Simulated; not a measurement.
**LiBH4 (P1) at 2 levels of theory**

One geometry, relaxed with PBE; plane waves with PAW potentials, scalar-relativistic. No spin polarisation. Gaps are the least over mesh and band path; pressure is positive in compression.

```
Li B H
1.0
     4.23084   -0.01934    0.00477
     0.10120    4.26292    0.00973
     0.17955    0.20284    5.77504
Li B H
2 2 8
Direct
  0.94101 0.05029 0.99830
  0.52198 0.47957 0.49890
  0.01349 0.50048 0.72728
  0.49201 0.99436 0.27310
  0.22132 0.32822 0.80732
  0.53523 0.97714 0.48216
  0.07074 0.77109 0.76896
  0.58474 0.24811 0.19318
  0.75414 0.42397 0.80911
  0.20966 0.96816 0.24564
  0.01781 0.47882 0.51617
  0.63788 0.77979 0.17988
```

```csv
level,cutoff (eV),k mesh,gap (eV),pressure (GPa)
PBE,420,6×6×4,6.10,0.0
```

Task: What comes out on the same cell with r2SCAN?

Result:
```csv
level,cutoff (eV),k mesh,gap (eV),pressure (GPa)
r2SCAN,500,6×6×4,6.54,-1.0
```

The cell was found from a structure generator's guess, not taken from experiment.

Wall-clock times with 12 atoms in the input, where recorded: PBE cell relaxation, 40 s; PBE single point, 56 s; r2SCAN single point, 1.7 min. They ran on 4 threads of Arm Neoverse N1. Each time covers all that its run computed. The hosts were shared, so the times are rough. The program was a development build.
